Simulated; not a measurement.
Input and command of a plane-wave DFT calculation:

```yaml
crystal:
  lattice:
    - [0.0, 2.6815637436, 2.6815637436]
    - [2.6815637436, 0.0, 2.6815637436]
    - [2.6815637436, 2.6815637436, 0.0]
  atoms:
    - { symbol: Cr, position: [0.0, 0.0, 0.0], spin: 3.0 }
    - { symbol: F, position: [0.25, 0.25, 0.25] }
    - { symbol: F, position: [0.75, 0.75, 0.75] }
basis:
  ecutwfc: 420
kpoints:
  mp_grid: { grid: [6, 6, 6] }
hamiltonian:
  xc: pbe
scf:
  occupations: { method: gaussian, width: 0.1 }
  lower_state_search: "off"
output:
  forces: true
  stress: true
  eigenvalues: true
  populations: true
magnetization:
  spin_polarized: true
```

```bash
dft run input.yaml --threads 1 --pin off --max-ram 2560MiB --backend cpu --events-out ev --progress --plain --runs-dir out
```

Processor: Arm Neoverse V1, 1 thread, on a host shared with other jobs.

Problem. How long does it run, and how much memory does it take?

Solution. About 3.2 s on 1 thread of Arm Neoverse V1 (shared host), peak memory 0.28 GiB. It solves 20 bands at 16 k points (the mesh reduced by the symmetry that the task leaves, which can be less than the crystal's) with about 749 plane waves, in 11 SCF iterations.
